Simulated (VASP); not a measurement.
HgO (rocksalt), LDA relaxation of cell and atoms: the unnamed code's output and VASP's

Start cell

```
Hg O
1.0
     0.00000    2.46070    2.46070
     2.46070    0.00000    2.46070
     2.46070    2.46070    0.00000
Hg O
1 1
Cartesian
  0.0000 0.0000 0.0000
  2.4607 2.4607 2.4607
```

The unnamed code printed

```
basis re-selected at this cell: Δ(F+E_penalty+E_count) = +2.058e-4 eV, ΔP = -0.008 GPa vs the last step (what re-selecting the basis moved, of the pressure what is left beyond the Pulay correction that the steps carried, after the strain that the cell walked since its last selection, with what the two solves' SCF thresholds leave and, on support functions, any second-order correction that the steps lacked; it is no measure of the basis error at this ecutwfc). This SCF's stress stands 5.70e-3 GPa from its target on what of the cell is left free (relax.cell.stress_tol is 5.00e-2 GPa) and its largest allowed force component is 4.93e-30 eV/Å (relax.f_tol is 5.00e-3 eV/Å): within both
SCF converged after 5 iterations
Free energy (F): -14075.557504 eV
Harris-Foulkes:  -14075.557504 eV  (|F-HF|=0.00e0)
Internal energy: -14075.555750 eV  (E = F + TS)
E sigma→0 (E₀):  -14075.556627 eV
Entropy (-TS):   -0.001754 eV (-0.877 meV/atom)
Fermi energy:    13.950802 eV
--- Per-component energies (eV) ---
  E_band       = -343.489677
  E_kinetic    = 775.272038
  E_local      = -2558.161890  (includes V_loc(G=0)·N_el)
  E_nonlocal   = 133.447077
  E_hartree    = 1070.845788
  E_xc         = -290.027170
  E_vxc        = -353.382205  (∫ρ·V_xc dr)
  E_paw        = -9801.619818  (= ΣΔE_a)
  E_vpaw       = -482.359666  (= ΣTr[D̂ρ^β])
  E_aug_tail   = 0.003340  (compensation charges beyond the density's cutoff)
  E_ewald      = -3405.988130
  E_core_change = 0.673014  (= ΣΔE_core)
  E_smearing   = -0.001754  (= −TS)
  E_closure    = 0.000000  (closes the sum)
  Σ components = -14075.557504   (vs F -14075.557504, Δ=0.00e0)
--- Forces (eV/Å), atoms counted from 1 ---
  atom   1  Hg    -0.00000000     0.00000000     0.00000000
  atom   2  O      0.00000000    -0.00000000    -0.00000000
  max |Σ_I F_I| component: 9.07e-30 eV/Å
--- Stress (GPa, compression-positive) ---
       -0.005699      -0.000000      -0.000000
       -0.000000      -0.005699      -0.000000
       -0.000000      -0.000000      -0.005699
  P = ⅓ Tr σ = -0.0057 GPa (-0.057 kbar)
--- Relaxed structure (6 steps of the walk, 6 accepted, 2 SCFs on fresh bases) ---
  F+E_penalty+E_count = -14075.55750381 eV   max|allowed force component| = 4.930e-30 eV/Å   (the final SCF, on the basis selected at the relaxed cell)
  cell:  # Å, volume = 27.2779 Å³
    - [-6.3373693912347605e-34, 2.3892415535512006, 2.3892415535512006]
    - [2.3892415535512006, -1.679084272683038e-33, 2.3892415535512006]
    - [2.3892415535512006, 2.3892415535512006, -1.11859339159661e-33]
  atoms:
    - { symbol: Hg, position: [8.478992015748423e-35, -3.2611507752887585e-35, -7.174531705633778e-35] }
    - { symbol: O, position: [0.5, 0.5, 0.5] }
```

Datasets and cutoffs are each program's own. VASP's cell holds 18 valence electrons and the unnamed code's 26. LDA means the Perdew–Zunger form with relativistic exchange in VASP and the Perdew–Wang form in the unnamed code.

Problem. What does VASP give for the same cell and level of theory?

Solution. relaxed cell vector lengths 3.392, 3.392, 3.392 Å; relaxed cell volume 27.60 Å³.

From OUTCAR

```
k-points           NKPTS =     29   k-points in BZ     NKDIM =     29   number of bands    NBANDS=     16

   NELECT =      18.0000    total number of electrons

   dimension x,y,z NGX =    28 NGY =   28 NGZ =   28
   dimension x,y,z NGXF=    56 NGYF=   56 NGZF=   56

  energy-cutoff  :      600.00
  volume of cell :       27.60
      direct lattice vectors                 reciprocal lattice vectors
     0.000000000  2.398545227  2.398545227    -0.208459692  0.208459692  0.208459692
     2.398545227  0.000000000  2.398545227     0.208459692 -0.208459692  0.208459692
     2.398545227  2.398545227  0.000000000     0.208459692  0.208459692 -0.208459692

 k-points in reciprocal lattice and weights: KPOINTS created by Atomic Simulation Env
   0.00000000  0.00000000  0.00000000       0.002
   0.12500000  0.00000000  0.00000000       0.016
   0.25000000  0.00000000  0.00000000       0.016
   0.37500000  0.00000000  0.00000000       0.016
   0.50000000  0.00000000  0.00000000       0.008
   0.12500000  0.12500000  0.00000000       0.012
   0.25000000  0.12500000  0.00000000       0.047
   0.37500000  0.12500000  0.00000000       0.047
   ...

 E-fermi :   2.6490

 k-point     1 :       0.0000    0.0000    0.0000
  band No.  band energies     occupation
      1     -15.1466      2.00000
      2      -3.1493      2.00000
      3      -3.1493      2.00000
      4      -3.1493      2.00000
      5      -2.7231      2.00000
      6      -2.7231      2.00000
      7       0.0662      2.00000
      8       0.4957      2.00000
      9       0.4957      2.00000
     10       0.4957      2.00000
     11      16.2142      0.00000
     12      19.6225      0.00000
     13      19.6225      0.00000
     14      19.6225      0.00000
     15      20.0449      0.00000
     16      20.0449      0.00000

 k-point     2 :       0.1250    0.0000    0.0000
  band No.  band energies     occupation
      1     -15.0318      2.00000
      2      -3.3147      2.00000
      3      -3.1724      2.00000
      4      -3.1724      2.00000
      5      -2.8906      2.00000
      6      -2.8906      2.00000
      7      -1.0908      2.00000
      8       0.8878      2.00000
      9       0.8878      2.00000
     10       2.0033      2.00000
     11      15.0703      0.00000
     12      17.5669      0.00000
     13      17.8377      0.00000
     14      17.8377      0.00000
     15      21.1082      0.00000
     16      21.1082      0.00000

 k-point     3 :       0.2500    0.0000    0.0000
  band No.  band energies     occupation
      1     -14.7400      2.00000
      2      -4.0305      2.00000
      3      -3.6319      2.00000
      4      -3.6319      2.00000
      5      -2.7152      2.00000
      6      -2.7152      2.00000
      7      -1.5027      2.00000
      8       1.6841      2.00000
      9       1.6841      2.00000
     10       3.6915      0.00000
     11      11.8176      0.00000
     12      15.7013      0.00000
     13      15.7013      0.00000
     14      17.9136      0.00000
     15      22.0931      0.00000
     16      22.0931      0.00000

 k-point     4 :       0.3750    0.0000    0.0000
  band No.  band energies     occupation
      1     -14.4229      2.00000
      2      -4.8693      2.00000
      3      -4.0448      2.00000
      4      -4.0448      2.00000
      5      -2.4487      2.00000
      6      -2.4487      2.00000
      7      -1.2646      2.00000
      8       2.3882      2.00000
      9       2.3882      2.00000
     10       5.1829      0.00000
     11       9.0279      0.00000
     12      14.0917      0.00000
     13      14.0917      0.00000
     14      18.8077      0.00000
     15      23.1225      0.00000
     16      23.2882      0.00000

 k-point     5 :       0.5000    0.0000    0.0000
  band No.  band energies     occupation
      1     -14.2825      2.00000
      2      -5.2113      2.00000
      3      -4.1960      2.00000
      4      -4.1960      2.00000
      5      -2.3311      2.00000
      6      -2.3311      2.00000
      7      -1.0794      2.00000
      8       2.6702      0.51376
      9       2.6702      0.51376
     10       6.1423      0.00000
     11       7.5721      0.00000
     12      13.4872      0.00000
     13      13.4872      0.00000
     14      19.4734      0.00000
     15      22.0857      0.00000
     16      24.5695      0.00000

 k-point     6 :       0.1250    0.1250    0.0000
  band No.  band energies     occupation
      1     -15.0012      2.00000
      2      -3.4090      2.00000
      3      -3.2549      2.00000
      4      -3.0938      2.00000
      5      -3.0938      2.00000
      6      -2.6658      2.00000
      7      -0.7992      2.00000
      8       0.5237      2.00000
      9       0.5237      2.00000
     10       2.6696      0.52618
     11      15.6994      0.00000
     12      16.2325      0.00000
     13      17.0941      0.00000
     14      17.0941      0.00000
     15      21.4549      0.00000
     16      23.1992      0.00000

 ...

  Total       -0.0004506     -0.0004506     -0.0004506      0.0000000      0.0000000      0.0000000
  in kB       -0.0261571     -0.0261571     -0.0261571      0.0000000      0.0000000      0.0000000
  external PRESSURE =      -0.0261571 kB  Pullay stress =       0.0000000 kB

 POSITION                                       TOTAL-FORCE (eV/Angst)
 -----------------------------------------------------------------------------------
      0.00000      0.00000      0.00000         0.000000     -0.000000      0.000000
      2.39855      2.39855      2.39855        -0.000000      0.000000     -0.000000
 -----------------------------------------------------------------------------------
    total drift:                                0.000000      0.000000      0.000000

  FREE ENERGIE OF THE ION-ELECTRON SYSTEM (eV)
  ---------------------------------------------------
  free  energy   TOTEN  =        -7.0927885663 eV

  energy  without entropy=       -7.0911791624  energy(sigma->0) =       -7.09198386
```

The LDA relaxation behind this (2 atoms in its input) took 13 s of wall time on one MPI rank of Intel Xeon Platinum 8488C. The command was `mpirun -np 1 vasp_std`. The host was shared with other jobs.
